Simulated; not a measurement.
Method: DFT PBE, scalar-relativistic, plane waves, PAW. Settings: cutoff 420 eV, Γ-centred meshes spaced at most about 0.3 Å⁻¹, and about 0.25 Å⁻¹ or finer for metals (2π included), Gaussian smearing. No spin polarisation.

These are static total energies at zero pressure.

Compare these two cells of W₃Br, each relaxed at this level.

A.

```cif
data_structure
_symmetry_space_group_name_H-M 'I4/mmm'
_symmetry_Int_Tables_number 139
_cell_length_a 3.8496
_cell_length_b 3.8496
_cell_length_c 9.0674
_cell_angle_alpha 90.000
_cell_angle_beta 90.000
_cell_angle_gamma 90.000
_cell_volume 134.37
loop_
_atom_site_label
_atom_site_type_symbol
_atom_site_symmetry_multiplicity
_atom_site_Wyckoff_symbol
_atom_site_fract_x
_atom_site_fract_y
_atom_site_fract_z
_atom_site_occupancy
W1 W 2 b 0.50000 0.50000 0.00000 1
W2 W 4 d 0.50000 0.00000 0.25000 1
Br1 Br 2 a 0.00000 0.00000 0.00000 1
```

B.

```cif
data_structure
_symmetry_space_group_name_H-M 'P4/mmm'
_symmetry_Int_Tables_number 123
_cell_length_a 3.0951
_cell_length_b 3.0951
_cell_length_c 7.1743
_cell_angle_alpha 90.000
_cell_angle_beta 90.000
_cell_angle_gamma 90.000
_cell_volume 68.73
loop_
_atom_site_label
_atom_site_type_symbol
_atom_site_symmetry_multiplicity
_atom_site_Wyckoff_symbol
_atom_site_fract_x
_atom_site_fract_y
_atom_site_fract_z
_atom_site_occupancy
W1 W 1 c 0.50000 0.50000 0.00000 1
W2 W 2 g 0.00000 0.00000 0.77504 1
Br1 Br 1 d 0.50000 0.50000 0.50000 1
```

Question: Which is lower in energy, and by how much?

Answer: B is lower, by 0.67 eV/atom. A has W and Br ordered on fcc sites, space group I4/mmm (No. 139), 16.8 Å³/atom and no gap on its mesh; B has W and Br ordered on bcc sites, space group P4/mmm (No. 123), 17.2 Å³/atom and no gap. Counting W atoms around Br (those within 1.25 times the shortest such distance or 1.15 times the sum of covalent radii; a plus sign parts nearer from farther groups), A has Br 4+8 and B has Br 8+2. Even the lower one lies +0.75 eV/atom against the reference forms of the elements (uncorrected), so neither is stable at this level. Both come from invented guesses. The lowest form computed isn't among them: it has space group P4/nmm (No. 129), 19.9 Å³/atom and lies 0.49 eV/atom below the best shown.

Spin–orbit coupling, which can matter for W, is left out. In I4/mmm, P4/mmm an odd number of electrons in the primitive cell allows no gap without spin; a larger cell or a magnetic state could open one. A magnetic state wasn't ruled out in cells without spin, among them I4/mmm, P4/mmm. Cells relaxed within their symmetry can be saddle points. Some candidate types were left out of the draw beforehand, so a known form may be missing.
